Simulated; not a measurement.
Theory: DFT PBE, scalar-relativistic, plane waves, PAW. All cells share a 420 eV cutoff and Γ-centred k meshes spaced at most about 0.3 Å⁻¹ (about 0.25 or finer for metals, 2π included). No spin polarisation in the final relaxations.

Each of these unrelaxed guesses is relaxed in cell and atoms within its symmetry. A guess keeps its type if space group and coordination stay and the shape of the cell changes little (axis ratios within about 15 %, angles within 6°); the volume may change.

1. SnBrCl3

```
CELL_PARAMETERS angstrom
4.81732 0.00000 0.00000
0.00000 4.81732 0.00000
0.00000 0.00000 6.34235
ATOMIC_POSITIONS crystal
Sn 0.50000 0.50000 0.69522
Br 0.00000 0.00000 0.97332
Cl 0.50000 0.00000 0.19528
Cl 0.00000 0.50000 0.19528
Cl 0.00000 0.00000 0.54911
```

2. GaB2Sb3

```
CELL_PARAMETERS angstrom
3.88379 0.00000 0.00000
-1.94189 3.36346 0.00000
0.00000 0.00000 9.51330
ATOMIC_POSITIONS crystal
Ga 0.66667 0.33333 0.33333
B 0.00000 0.00000 0.00000
B 0.33333 0.66667 0.66667
Sb 0.00000 0.00000 0.25000
Sb 0.66667 0.33333 0.58333
Sb 0.33333 0.66667 0.91667
```

3. Be2Se

```
CELL_PARAMETERS angstrom
0.00000 2.99546 2.99546
2.99546 0.00000 2.99546
2.99546 2.99546 0.00000
ATOMIC_POSITIONS crystal
Be 0.75000 0.75000 0.75000
Be 0.25000 0.25000 0.25000
Se 0.00000 0.00000 0.00000
```

Q: Which keep their type?

A: Guesses 2 and 3 keep their type.

```csv
guess,kept,start group,end group,V start (Å³/atom),V end,"b/a and c/a, end over start",nearest neighbours start,nearest neighbours end
1,no,P4mm,P4mm,29.4,38.4,"1.00, 1.26","Br 5, Cl 1/2, Sn 16","Br 1, Cl 1/2, Sn 4"
2,yes,P3m1,P3m1,20.7,21.8,"1.00, 1.02","B 4, Ga 4, Sb 4","B 4, Ga 4, Sb 4"
3,yes,Fm-3m,Fm-3m,17.9,15.5,"1.00, 1.00","Be 4, Se 8","Be 4, Se 8"
```

Neighbours count within 15 % of an atom's shortest distance; end groups are read at 0.02 Å (0.05 Å in metals).

No dispersion correction is applied, so the spacing and binding between layers, chains or molecules are poorly described (SnBrCl3 P4mm). These runs have no spin–orbit coupling, which can matter for Sb. Cells relaxed within their symmetry can be saddle points.

In counts of neighbours, a slash parts the counts of unlike sites.

Time and hardware: 3 of the runs behind this (PBE cell relaxation; inputs of 3 to 6 atoms) took 11 to 60 s of wall time each, on one thread of various AMD EPYC and Intel Xeon processors. Launch command: `dft run input.yaml --threads 1 --pin off --max-ram 2560MiB --backend cpu --events-out ev --progress --plain --runs-dir out`. The hosts were shared with other jobs. The program was a development build.
